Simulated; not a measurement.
Molecular dynamics on a 2×3×1 supercell (24 atoms) of GaN (NiAs type), relaxed with r2SCAN. Forces come from PBEsol in a PAW code: a Langevin thermostat at fixed volume, 1000 K, steps of 3 fs. Computed, non-magnetic; the trajectory is short and the cell small, so nothing here is a converged average. The structure comes from a prototype and may be hypothetical.

```yaml
crystal:
  lattice:
    - [5.9344070756, -1.0e-10, 0.0]
    - [-4.4508053066, 7.7090209258, 0.0]
    - [0.0, 0.0, 5.0329255193]
  atoms:
    - { symbol: Ga, position: [0.0, 0.0, 0.0] }
    - { symbol: Ga, position: [0.0, 0.0, 0.5] }
    - { symbol: "N", position: [0.1666666667, 0.2222222222, 0.25] }
    - { symbol: "N", position: [0.3333333333, 0.1111111111, 0.75] }
    - { symbol: Ga, position: [0.0, 0.3333333333, 0.0] }
    - { symbol: Ga, position: [0.0, 0.3333333333, 0.5] }
    - { symbol: "N", position: [0.1666666667, 0.5555555556, 0.25] }
    - { symbol: "N", position: [0.3333333333, 0.4444444444, 0.75] }
    - { symbol: Ga, position: [0.0, 0.6666666667, 0.0] }
    - { symbol: Ga, position: [0.0, 0.6666666667, 0.5] }
    - { symbol: "N", position: [0.1666666667, 0.8888888889, 0.25] }
    - { symbol: "N", position: [0.3333333333, 0.7777777778, 0.75] }
    - { symbol: Ga, position: [0.5, 0.0, 0.0] }
    - { symbol: Ga, position: [0.5, 0.0, 0.5] }
    - { symbol: "N", position: [0.6666666667, 0.2222222222, 0.25] }
    - { symbol: "N", position: [0.8333333333, 0.1111111111, 0.75] }
    - { symbol: Ga, position: [0.5, 0.3333333333, 0.0] }
    - { symbol: Ga, position: [0.5, 0.3333333333, 0.5] }
    - { symbol: "N", position: [0.6666666667, 0.5555555556, 0.25] }
    - { symbol: "N", position: [0.8333333333, 0.4444444444, 0.75] }
    - { symbol: Ga, position: [0.5, 0.6666666667, 0.0] }
    - { symbol: Ga, position: [0.5, 0.6666666667, 0.5] }
    - { symbol: "N", position: [0.6666666667, 0.8888888889, 0.25] }
    - { symbol: "N", position: [0.8333333333, 0.7777777778, 0.75] }
kpoints:
  mp_grid: { grid: [4, 2, 4] }
hamiltonian:
  xc: pbesol
scf:
  occupations: { method: fermi_dirac, width: 0.086 }
md:
  ensemble: nvt_langevin
  temperature: 1000
  timestep: 3.0
  n_steps: 20
  initial_velocities: maxwell_boltzmann
  seed: 6439
```

Run as `dft run input.yaml --threads 4 --pin off --max-ram 3686MiB --backend cpu --events-out ev --progress --plain --runs-dir out`. It ended after 7.6 min on 4 threads of Arm Neoverse N1 (shared host); peak host memory 1.5 GiB.

```tsv
step	t (fs)	T (K)	free energy F from step 0 (meV/atom)	kinetic energy (meV/atom)	largest force (eV/Å)
0	0	958	0.0	123.9	0.00
1	3	923	5.3	119.3	0.99
2	6	790	19.6	102.1	1.86
3	9	623	37.4	80.5	2.42
4	12	527	54.9	68.1	2.75
5	15	467	69.1	60.3	2.95
6	18	470	76.2	60.7	2.93
7	21	516	75.9	66.7	2.61
8	24	557	72.0	71.9	2.52
9	27	651	67.8	84.2	2.60
10	30	725	66.1	93.7	2.60
11	33	723	69.5	93.4	2.52
12	36	715	77.6	92.4	2.95
13	39	649	86.9	83.9	3.38
14	42	600	95.0	77.5	3.71
15	45	603	97.0	77.9	3.76
16	48	647	90.6	83.6	3.37
17	51	748	81.0	96.7	2.58
```

The temperature starts at 958 K, is lowest at step 5 (467 K, 15 fs) and ends at 748 K. The thermostat hasn't had time to restore it. The atoms start on their lattice sites with kinetic energy alone, so much of it first passes into potential energy. By the last step the atoms have moved 0.17 Å in the root mean square, the drift of the whole cell taken out, 0.31 Å at most. The job's limit cut the run after 17 of 20 steps.

Positions (Å) and forces (eV/Å) at step 17:
```
Ga  -0.049   0.126  -0.037     0.270  -0.675  -0.430
Ga   0.229  -0.143   2.463    -1.021   0.977   0.911
N   -0.134   1.661   1.218     1.385   0.154   1.201
N    1.575   0.814   3.686    -0.675   0.173   0.383
Ga  -1.537   2.535   0.017    -0.018  -0.008  -0.631
Ga  -1.398   2.599   2.476    -0.141  -0.546   1.120
N   -1.516   4.349   1.347     0.511  -1.127  -0.364
N   -0.091   3.380   3.990     0.638   0.454  -1.185
Ga  -3.015   5.299   0.126    -0.345  -1.240  -0.589
Ga  -2.884   5.042   2.579    -0.146  -0.139   1.101
N   -2.897   6.723   1.384     0.973   1.522  -0.200
N   -1.442   5.947   3.727    -0.162   0.409   0.943
Ga   3.007  -0.011  -0.062    -0.480   0.613  -0.051
Ga   3.099  -0.072   2.466     0.062   0.463   0.094
N    2.892   1.698   1.247     1.009  -0.476  -1.119
N    4.487   0.741   3.790    -0.714   0.966  -0.248
Ga   1.628   2.682  -0.223    -2.120  -0.769   1.263
Ga   1.511   2.549   2.326    -0.314  -0.578  -0.069
N    1.574   4.259   1.335    -1.046  -0.005   0.624
N    2.930   3.378   3.718     1.837   0.555  -0.650
Ga  -0.253   5.137   0.052     1.905  -0.338  -0.740
Ga   0.130   5.241   2.519     0.352  -1.055   0.885
N    0.106   6.802   1.324    -0.718   0.423  -0.042
N    1.531   5.995   4.091    -1.042   0.249  -2.207
```
